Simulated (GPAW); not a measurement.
Crystal: VSe.

```xyz
2
Lattice="3.3195 0.0000 0.0000 0.0000 3.3195 0.0000 0.0000 0.0000 3.3195" Properties=species:S:1:pos:R:3 pbc="T T T"
V     0.0000    0.0000    0.0000
Se    1.6598    1.6598    1.6598
```

The cell comes from a database or a generator and needn't be the stable form of this composition.

Program: GPAW 26.7.0. Alike in all runs: task single point from a typed occupation; potentials or basis GPAW PAW data sets (gpaw-data 1.2.1), pw; cell as given; k mesh 6 × 6 × 6; cutoff (eV) 600; smearing gaussian 0.05 eV.

Q: Order these runs on this cell by their pressure, lowest first.
A. level PBE+U; spin off; U V d U = 4 eV
B. level PBE+U; spin collinear, ferromagnetic start; U V d U = 1.5 eV
C. level r2SCAN+U; spin collinear, ferromagnetic start; U V d U = 4 eV

A: A (-7.6 GPa), B (-3.0 GPa), C (4.4 GPa).

Caveats: U without spin polarisation on a metal has little footing (some runs); the PAW data sets were made with another functional, which shifts forces and pressure a little (some runs).

Timing: 3 timed runs behind this (inputs of 2 atoms) took 15 to 70 s of wall time each, on one thread of Intel Xeon Platinum 8488C (Sapphire Rapids) or Intel Xeon at 2.7 GHz. The hosts were shared with other jobs.
